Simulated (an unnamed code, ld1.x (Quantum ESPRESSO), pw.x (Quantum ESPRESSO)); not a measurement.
## From atom to crystal: PAW potential for B (Z = 5)

B (Z = 5), PAW, made with ld1.x (Quantum ESPRESSO) 7.5 (PBEsol, scalar-relativistic). Core [He], reference 2s2 2p0 (charge +1). Waves: 2s (bound): rcut 1.50, rcutus 1.60 bohr; 2s channel at 1.5 Ry: rcut 1.50, rcutus 1.60 bohr; 2p (bound, empty): rcut 1.55, rcutus 2.10 bohr; 2p channel at 1.65 Ry: rcut 1.55, rcutus 2.10 bohr; 3d channel at 0.2 Ry: rc 1.90 bohr. Local part: the d channel. Core correction: Bessel-smoothed model core, default radius (core density twice the valence density). Augmentation charge: PSQ, inside the norm-conserving radii.

Atomic tests: cutoffs needed: 6 Ry and 8 Ry (the cutoffs (Ry, on a coarse ladder) from which the occupation-weighted sum of valence levels, in a spherical-Bessel basis at the reference potential, stays within 10 and 1 mRy of its value at 400 Ry) The cutoffs count occupied waves only; the empty 2p level needs 12 Ry at the loose tolerance.; ghost test: no extra level below or beside the all-electron valence levels (s, p, d, f tested) (spherical-Bessel basis up to 400 Ry, 20 bohr box); configuration tests: test run stopped at test 4 of 7 (negative rho).

Crystal test: diamond B in pw.x 7.5, no spin, 11³ k-points, Fermi–Dirac smearing 0.01 Ry, cutoffs 40/320 Ry. The reference is all-electron LAPW (unnamed code) with the same functional, mesh and smearing; V0 and B0 come from Birch–Murnaghan fits to the pressures at five volumes. Errors are pseudo minus all-electron; Δ is the rms difference of the E(V) curves that follow from these fits, minima aligned, over ±6 % about the mean V0. Mesh and smearing are coarse, so the numbers serve the comparison and aren't converged zero-temperature values; the lattice is a test structure that the element need not adopt.

All-electron: a0 = 4.033 Å (V0 = 8.20 Å³/atom), B0 = 182.1 GPa.

Task: How far does the potential miss the all-electron equation of state?

Result: mean pressure error (GPa): -0.93; a0 (Å): 4.026; a0 error (%): -0.17; B0 error (%): +7.1; Δ (meV/atom): 1.7. The largest radius (2.10 bohr) exceeds half the bond length (1.65 bohr), so the spheres overlap, which is one possible source of error among others. Atomic configuration tests: test run stopped at test 4 of 7 (negative rho).

| V (Å³/atom) | P all-electron (GPa) | P pseudo (GPa) |
| --- | --- | --- |
| 7.786 | 10.30 | 9.89 |
| 7.991 | 4.90 | 4.17 |
| 8.196 | 0.07 | -0.92 |
| 8.401 | -4.24 | -5.44 |
| 8.606 | -8.09 | -9.44 |

Task: At the middle volume, how do free energy and pressure move when the wave cutoff is lowered (ecutrho held at 320 Ry)?

Result:

```tsv
cutoff (Ry)	shift of F (meV/atom)	shift of P (GPa)
18	+87.3	-1.87
24	+16.4	-1.72
32	+0.3	-0.01
```

The run at the middle volume (56 k-points, 10 iterations) took about 9.9 s on one core of a shared host (Neoverse-N1, 64 threads, 124 GiB, load 59).
